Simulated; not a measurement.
**Ti3RuO8 (Cmmm) at 2 levels of theory**

One geometry, relaxed with PBE; plane waves with PAW potentials, scalar-relativistic. Collinear spin; the first row ends at -2.0 μB a primitive cell. +U rows take U_eff Ti 4.00 eV on the d shells. Gaps are the least over mesh and band path; pressure is positive in compression.

```cif
data_structure
_symmetry_space_group_name_H-M 'P 1'
_symmetry_Int_Tables_number 1
_cell_length_a 4.6561
_cell_length_b 4.6561
_cell_length_c 5.9393
_cell_angle_alpha 90.000
_cell_angle_beta 90.000
_cell_angle_gamma 90.670
_cell_volume 128.75
loop_
_atom_site_label
_atom_site_type_symbol
_atom_site_fract_x
_atom_site_fract_y
_atom_site_fract_z
_atom_site_occupancy
Ti1 Ti 0.00000 0.00000 0.74780 1
Ti2 Ti 0.00000 0.00000 0.25220 1
Ti3 Ti 0.50000 0.50000 0.50000 1
Ru1 Ru 0.50000 0.50000 0.00000 1
O1 O 0.69842 0.30158 0.74599 1
O2 O 0.69842 0.30158 0.25401 1
O3 O 0.19648 0.19648 0.00000 1
O4 O 0.19468 0.19468 0.50000 1
O5 O 0.30158 0.69842 0.74599 1
O6 O 0.30158 0.69842 0.25401 1
O7 O 0.80352 0.80352 0.00000 1
O8 O 0.80532 0.80532 0.50000 1
```

```
level  cutoff (eV)  k mesh  gap (eV)  pressure (GPa)  largest moment (μB)
  PBE          420   8×8×6         0             0.0                 1.05
```

Q: What comes out on the same cell with PBE+U?

A:
```csv
level,cutoff (eV),k mesh,gap (eV),pressure (GPa),largest moment (μB)
PBE+U,420,8×8×6,0,2.8,1.05
```

The state reached may not be the lowest one.

It was reached by relaxing an invented guess, and it needn't be the stable form of this composition.

Time and hardware: 3 of the runs behind this (inputs of 12 atoms) took 89 s to 3.7 min of wall time each, on 4 threads of Intel Xeon Platinum 8259CL (Skylake/Cascade Lake). For example: PBE+U single point, 1.8 min; PBE cell relaxation, 3.7 min. The times give a sense of scale, and aren't a controlled comparison. The hosts were shared, so the times are rough. The program was a development build.
